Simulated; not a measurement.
Notes on NaMg2Cl

```yaml
crystal:
  lattice:
    - [5.48746, 0.00000, 0.00000]
    - [-0.00670, 5.48463, 0.00000]
    - [-2.56133, -2.56652, 5.31465]
  atoms:
    - { symbol: Na, position: [0.36840, 0.63380, 0.74950] }
    - { symbol: Na, position: [0.63160, 0.36620, 0.25050] }
    - { symbol: Mg, position: [0.30910, 0.13190, 0.73990] }
    - { symbol: Mg, position: [0.69090, 0.86810, 0.26010] }
    - { symbol: Cl, position: [0.10271, 0.89721, 0.25000] }
    - { symbol: Cl, position: [0.89729, 0.10279, 0.75000] }
    - { symbol: Mg, position: [0.13190, 0.30930, 0.24060] }
    - { symbol: Mg, position: [0.86810, 0.69070, 0.75940] }
```

Single point with PBE, no spin polarisation. Cutoff 420 eV, PAW datasets, 4×4×4 (shifted by 0.5, 0.5, 0.5 steps) k mesh, fermi-dirac filling (width 0.0113 eV).

(1) What does the stress say?

(2) Which element gives electrons and which takes them?

(3) Where is the largest force?

(4) Metal or insulator?

Origin: a known structure type with other elements, at an estimated volume, so it need not be a known compound. Caveats: many states at the Fermi level without spin polarisation, so a magnetic state may lie lower; the k mesh is coarse if the cell is a metal; atoms or cell far from equilibrium.

## Answers

(1) The pressure is 16.1 GPa (compression positive), so with the atoms held at these fractions the cell would first expand; the forces are large, so a full relaxation may end otherwise. The principal stresses 10.7, 16.9, 20.7 GPa differ, so its shape would change too.

(2) Bader charges in e: Na +0.47, Mg +0.43, Cl -1.33. In the mean Na gives up most and Cl takes most.

(3) The largest is on Cl5 (and as large on other atoms): 1.77 eV/Å, components (1.25, -1.26, -0.01). It makes 131° with the line to a nearest neighbour, Mg7 at 2.29 Å.

(4) It is a metal, with about 2.7 states/eV a cell as the mean within 0.25 eV of the Fermi level.

The run behind this (8 atoms in its input) took 2.1 min on one thread (processor not recorded). The program was a development build.
